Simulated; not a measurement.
Input

```yaml
crystal:
  lattice:
    - [2.3418951886, 0.0, 0.0]
    - [0.0, 2.3418951886, 0.0]
    - [0.0, 0.0, 2.3418951886]
  atoms:
    - { symbol: Co, position: [0.0, 0.0, 0.0], spin: 1.546 }
hamiltonian:
  xc: lda
  pseudopotentials:
    kind: paw
    paw:
      Co: "pseudopotentials/Co.paw"
basis:
  ecutwfc: 420
  fft_grid_basis: typed
kpoints:
  mp_grid: { grid: [16, 16, 16], shift: [0, 0, 0] }
magnetization:
  spin_polarized: true
scf:
  occupations: { method: fermi_dirac, width: 0.05 }
  lower_state_search: "off"
output:
  stress: true
```

and its output:

```
Warning: the record states the generating functional pbe (its physics header spells it `PBE`), which answers neither for hamiltonian.xc's functional nor for the lda family's — results may be inconsistent (PPs are generated against a specific XC)
Engine: dft, aarch64-unknown-linux-gnu
Pseudopotentials: kind: paw
Pseudopotential: Co, paw, valence charge 17, recommended cutoff 420 eV (normal) 
Functional definition: SPW92
  exchange = slater_x
  correlation = pw_c
Crystal: 1 atoms, lattice volume = 12.844 Å³
Basis set: ecut = 420 eV, 251 PW (Γ)
Bands: 14, of which v1, the nominal top of the filled ones, is band 9 counted from 1 (8 counted from 0)
Symmetry: 48 space group operations
Space group: Pm-3m (ITA 221), of the structure as read, at distance tolerance 2.3e-5 Å
Magnetic group: BNS 221.92 (UNI 1594), of the structure as read, at distance tolerance 2.3e-5 Å
k-points: 165 of 4096
Non-local potential: Co, projectors of the file, l = 0: 3, l = 1: 2, l = 2: 3, l = 3: 1
PAW form: soft (Blöchl's): semilocal exchange-correlation on the pseudo side does not see the compensation charge
PAW frozen core: Co, regenerated for the run's functional, and the local potential with it (the file was generated under x = pbe(κ = 0.804, μ = 0.2195149727645171), c = pbe(β = 0.06672455060314922))
PAW one-centre angular grid: Co, 590 points (default); XC on 64 Gauss nodes
Initial density: superposition of atomic densities (chi_scale 0.1, normalization cell)
Starting moments: Σ|m| = 1.546 μB on 1 of 1 site
Initial wavefunctions: pseudopotential atomic-orbital guess
Functional: x = slater, c = lda
iter 1 solved again at ethr=2.78e-4 eV; its pass at ethr=3.10e-3 eV (dr2=4.72e-2 eV) is discarded
SCF iter   1: F=—  HF=-5061.763827 eV  |F-HF|=—  |Δ(HF+E_count)|=         —  Δρ=4.08e-2 (↑4.08e-2 ↓4.01e-2)  dr2=4.73e-2  dr2_m=1.80e-1  M=1.583 μB ∫|m|=1.593 μB  β_m=1.00  ethr=2.78e-4  ⟨swp⟩=1.0  Hψ=30408  notcnv=0
SCF iter   2: F=—  HF=-5061.735653 eV  |F-HF|=—  |Δ(HF+E_count)|=   2.82e-2  Δρ=1.47e-2 (↑1.01e-2 ↓1.47e-2)  dr2=2.22e-2  dr2_m=9.26e-3  M=1.613 μB ∫|m|=1.641 μB  β_m=1.00  ethr=2.78e-4  ⟨swp⟩=2.9  Hψ=8798  notcnv=0
SCF iter   3: F=—  HF=-5061.756814 eV  |F-HF|=—  |Δ(HF+E_count)|=   2.12e-2  Δρ=7.03e-3 (↑7.03e-3 ↓5.87e-3)  dr2=8.83e-3  dr2_m=2.52e-3  M=1.638 μB ∫|m|=1.671 μB  β_m=1.00  ethr=1.31e-4  ⟨swp⟩=2.1  Hψ=6250  notcnv=0
SCF iter   4: F=—  HF=-5061.778416 eV  |F-HF|=—  |Δ(HF+E_count)|=   2.16e-2  Δρ=5.77e-3 (↑5.77e-3 ↓1.85e-3)  dr2=1.10e-3  dr2_m=1.57e-3  M=1.660 μB ∫|m|=1.695 μB  β_m=1.00  ethr=5.20e-5  ⟨swp⟩=2.2  Hψ=8761  notcnv=0
SCF iter   5: F=—  HF=-5061.793256 eV  |F-HF|=—  |Δ(HF+E_count)|=   1.48e-2  Δρ=3.97e-3 (↑3.97e-3 ↓2.86e-3)  dr2=8.81e-5  dr2_m=1.33e-3  M=1.680 μB ∫|m|=1.717 μB  β_m=1.00  ethr=6.48e-6  ⟨swp⟩=2.1  Hψ=6152  notcnv=0
SCF iter   6: F=—  HF=-5061.802297 eV  |F-HF|=—  |Δ(HF+E_count)|=   9.04e-3  Δρ=3.65e-3 (↑1.91e-3 ↓3.65e-3)  dr2=2.65e-4  dr2_m=8.84e-4  M=1.698 μB ∫|m|=1.736 μB  β_m=1.00  ethr=5.18e-7  ⟨swp⟩=2.0  Hψ=7999  notcnv=0
SCF iter   7: F=—  HF=-5061.808200 eV  |F-HF|=—  |Δ(HF+E_count)|=   5.90e-3  Δρ=3.12e-3 (↑1.72e-3 ↓3.12e-3)  dr2=2.02e-4  dr2_m=6.42e-4  M=1.712 μB ∫|m|=1.751 μB  β_m=1.00  ethr=5.18e-7  ⟨swp⟩=2.0  Hψ=7468  notcnv=0
SCF iter   8: F=—  HF=-5061.811960 eV  |F-HF|=—  |Δ(HF+E_count)|=   3.76e-3  Δρ=3.01e-3 (↑1.57e-3 ↓3.01e-3)  dr2=2.80e-4  dr2_m=5.10e-4  M=1.725 μB ∫|m|=1.765 μB  β_m=1.00  ethr=5.18e-7  ⟨swp⟩=2.1  Hψ=7263  notcnv=0
SCF iter   9: F=—  HF=-5061.814313 eV  |F-HF|=—  |Δ(HF+E_count)|=   2.35e-3  Δρ=2.04e-3 (↑1.92e-3 ↓2.04e-3)  dr2=6.57e-5  dr2_m=3.64e-4  M=1.735 μB ∫|m|=1.777 μB  β_m=1.00  ethr=5.18e-7  ⟨swp⟩=2.5  Hψ=6613  notcnv=0
SCF iter  10: F=—  HF=-5061.815946 eV  |F-HF|=—  |Δ(HF+E_count)|=   1.63e-3  Δρ=2.18e-3 (↑1.71e-3 ↓2.18e-3)  dr2=1.38e-4  dr2_m=2.93e-4  M=1.744 μB ∫|m|=1.787 μB  β_m=0.30  ethr=3.86e-7  ⟨swp⟩=2.6  Hψ=6661  notcnv=0
Mixer restart at iter 10: flushing history
spin-set hold released at iteration 10 (site moments contracting): the magnetisation degrees of freedom join the quasi-Newton model from the next iteration; the mixer history was flushed
SCF iter  11: F=—  HF=-5061.817332 eV  |F-HF|=—  |Δ(HF+E_count)|=   1.39e-3  Δρ=2.44e-3 (↑2.44e-3 ↓2.35e-3)  dr2=5.69e-5  dr2_m=5.80e-4  M=1.751 μB ∫|m|=1.794 μB  β_m=0.46  ethr=3.86e-7  ⟨swp⟩=2.0  Hψ=6319  notcnv=0
SCF iter  12: F=—  HF=-5061.819279 eV  |F-HF|=—  |Δ(HF+E_count)|=   1.95e-3  Δρ=3.93e-3 (↑6.27e-4 ↓3.93e-3)  dr2=9.55e-4  dr2_m=5.37e-4  M=1.771 μB ∫|m|=1.817 μB  β_m=0.60  ethr=3.35e-7  ⟨swp⟩=2.0  Hψ=8296  notcnv=0
SCF iter  13: F=—  HF=-5061.819580 eV  |F-HF|=—  |Δ(HF+E_count)|=   3.01e-4  Δρ=4.41e-3 (↑4.41e-3 ↓7.99e-4)  dr2=1.82e-3  dr2_m=4.27e-4  M=1.786 μB ∫|m|=1.834 μB  β_m=0.55  ethr=3.35e-7  ⟨swp⟩=2.5  Hψ=9593  notcnv=0
SCF iter  14: F=—  HF=-5061.819320 eV  |F-HF|=—  |Δ(HF+E_count)|=   2.60e-4  Δρ=1.36e-3 (↑1.36e-3 ↓2.08e-4)  dr2=1.60e-4  dr2_m=4.40e-5  M=1.788 μB ∫|m|=1.836 μB  β_m=0.77  ethr=3.35e-7  ⟨swp⟩=2.0  Hψ=7740  notcnv=0
SCF iter  15: F=—  HF=-5061.819298 eV  |F-HF|=—  |Δ(HF+E_count)|=   2.22e-5  Δρ=2.11e-4 (↑2.11e-4 ↓3.75e-5)  dr2=4.14e-6  dr2_m=1.02e-6  M=1.789 μB ∫|m|=1.837 μB  β_m=0.88  ethr=3.35e-7  ⟨swp⟩=2.1  Hψ=6693  notcnv=0
iter 16 met the thresholds in force, and the SCF goes on: an eigenvalue changes by 1.03 meV, over its tolerance of 0.50 meV (output.eigenvalues, Limitations)
SCF iter  16: F=-5061.819298 eV  HF=-5061.819298 eV  |F-HF|=2.71e-8  |Δ(HF+E_count)|=   5.64e-7  Δρ=1.74e-5 (↑1.74e-5 ↓3.49e-6)  dr2=3.03e-8  dr2_m=6.93e-9  M=1.789 μB ∫|m|=1.838 μB  β_m=0.94  ethr=5.88e-10  ⟨swp⟩=3.2  Hψ=16978  notcnv=0
SCF iter  17: F=-5061.819298 eV  HF=-5061.819298 eV  |F-HF|=1.37e-10  |Δ(HF+E_count)|=   4.00e-9  Δρ=1.63e-6 (↑1.63e-6 ↓2.26e-7)  dr2=1.74e-10  dr2_m=7.72e-11  M=1.789 μB ∫|m|=1.838 μB  ethr=1.78e-10  ⟨swp⟩=1.9  Hψ=13539  notcnv=0
SCF 1 converged in 17 iterations: F = -5061.819298 eV  dr2 = 1.74e-10
SCF converged after 17 iterations
an eigenvalue changed by more than its tolerance at an iteration that met the thresholds in force, so the SCF went on 1 time: the last check found none over its tolerance
Magnetization: 1.7888 μB (9.3944 up, 7.6056 down)
Absolute magnetization: 1.8375 μB (∫|ρ↑−ρ↓|, with the PAW one-centre terms)
Spin contamination: 0.0162 ħ² per cell (⟨S²⟩ above its minimum at these occupations)
Per-site moments (μB) at R_I (Å): [(1.786618730524732, 0.9660317652975)]
Free energy (F): -5061.819298 eV
Harris-Foulkes:  -5061.819298 eV  (|F-HF|=1.37e-10)
Internal energy: -5061.805658 eV  (E = F + TS)
E sigma→0 (E₀):  -5061.812478 eV
Entropy (-TS):   -0.013640 eV (-13.640 meV/atom)
Fermi energy:    14.945005 eV
--- Per-component energies (eV) ---
  E_band       = -303.505173
  E_kinetic    = 452.903644
  E_local      = -3168.654524  (includes V_loc(G=0)·N_el)
  E_nonlocal   = 462.563743
  E_hartree    = 1322.755033
  E_xc         = -156.153560
  E_vxc        = -202.700883  (∫ρ·V_xc dr)
  E_paw        = -1454.729877  (= ΣΔE_a)
  E_vpaw       = -493.126290  (= ΣTr[D̂ρ^β])
  E_aug_tail   = 0.000028  (compensation charges beyond the density's cutoff)
  E_ewald      = -2520.908397
  E_core_change = 0.418251  (= ΣΔE_core)
  E_smearing   = -0.013640  (= −TS)
  E_closure    = 0.000000  (closes the sum)
  Σ components = -5061.819298   (vs F -5061.819298, Δ=0.00e0)
--- Stress (GPa, compression-positive) ---
      -15.251305       0.000000       0.000000
        0.000000     -15.251305       0.000000
        0.000000       0.000000     -15.251305
  P = ⅓ Tr σ = -15.2513 GPa (-152.513 kbar)
```

The run behind this took 2.8 s of wall time on 2 threads of Arm Neoverse V2. The host was shared with other jobs. The program was a development build.
